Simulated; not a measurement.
## CdF2: a bulk modulus from differences

The cell was reached from a generator's guess, though it ends in a space group that the part of the Crystallography Open Database at hand lists for this formula.

Theory: DFT PBE, scalar-relativistic, plane waves, PAW. Plane waves to 420 eV, an 8×8×8 mesh through Γ for the 3-atom cell and 0.02 eV Gaussian smearing; no spin polarisation.

```xyz
3
Lattice="0.0000 2.7406 2.7406 2.7406 0.0000 2.7406 2.7406 2.7406 0.0000" Properties=species:S:1:pos:R:3 pbc="T T T"
Cd    0.0000    0.0000    0.0000
F     4.1110    4.1110    4.1110
F     1.3703    1.3703    1.3703
```

The cell was set to several volumes, with shape and atoms relaxed at each where symmetry leaves them free. Pressure is positive in compression, and energies count from the lowest row.

```
row  V (Å³/atom)  P (GPa)  ΔE (meV/atom)  gap on mesh (eV)
  1       12.077    16.24           74.0              3.38
  2       12.489        ?              ?                 ?
  3       12.900     6.72           16.3              3.14
  4       13.312     3.07            3.8              3.03
  5       13.724     0.01            0.0              2.92
  6       14.135    -2.56            3.4              2.81
  7       14.547    -4.73           12.8              2.71
  8       15.096    -7.08           33.2              2.58
```

Problem. Find B = −V·ΔP/ΔV from rows 4 and 6 and from rows 1 and 3, and from the two its slope B′ and its value B0 at zero pressure.

Solution. Rows 4 and 6 give −(13.312 + 14.135)/2 × (-2.56 − (3.07))/(14.135 − 13.312) = 93.9 GPa at a mean pressure of 0.25 GPa. Rows 1 and 3 give −(12.077 + 12.900)/2 × (6.72 − (16.24))/(12.900 − 12.077) = 144.5 GPa at a mean pressure of 11.48 GPa. So B′ = (144.5 − 93.9)/(11.48 − (0.25)) = 4.51 and B0 = 93.9 − 4.51 × (0.25) = 92.8 GPa. A third-order Birch–Murnaghan fit to all the energies gives B0 = 93.4 GPa and B′ = 4.8.

Problem. Estimate the pressure and energy of row 2.

Solution. From row 5, V0 = 13.724 × (1 + (0.01)/92.8) = 13.725 Å³/atom. Murnaghan's form P = (B0/B′)·[(V0/V)^B′ − 1] gives (92.8/4.51) × [(13.725/12.489)^4.51 − 1] = 10.92 GPa; the computed pressure is 11.06 GPa, so the estimate is off by -0.14 GPa. The work of compression from row 3, with the mean of the two pressures, gives ΔE = 16.3 + (10.92 + 6.72)/2 × (12.900 − 12.489)/160.2 × 1000 = 38.9 meV/atom (1 eV/Å³ = 160.2 GPa); the computed value is 39.0 meV/atom.

Problem. Fit the gap against pressure through the other rows and estimate it at the computed pressure of row 2.

Solution. Over the 7 rows the mean pressure is 1.6671 GPa and the mean gap is 2.939 eV. The sums of products of deviations are S_xx = 377.9 and S_xy = 12.75, so the slope is 12.75/377.9 = 0.03374 (r = 0.99, rms misfit 0.04 eV). At 11.06 GPa the line gives 2.939 + (0.03374) × (11.06 − 1.6671) = 3.26 eV. The computed value is 3.26 eV, so the line is off by 0.00 eV, no more than the largest miss among the fitted rows (0.06 eV).

Kohn–Sham gaps at this level usually fall short of measured ones. All volumes keep the k mesh of the relaxed cell. A later test with randomly moved atoms came back to the same energy, though modes that don't fit the test's cell weren't probed.

Wall times with 3 atoms in the input, where recorded: PBE single point (7 runs), 2.9 to 3.3 s each; PBE cell relaxation (2 runs), 12 to 19 s each. They ran on one thread of Intel Xeon at 2.5 GHz (Skylake/Cascade Lake). Launch command: `dft run input.yaml --threads 1 --pin off --max-ram 2560MiB --backend cpu --events-out ev --progress --plain --runs-dir out`. Each time covers all that its run computed. The hosts were shared, and the program was a development build.
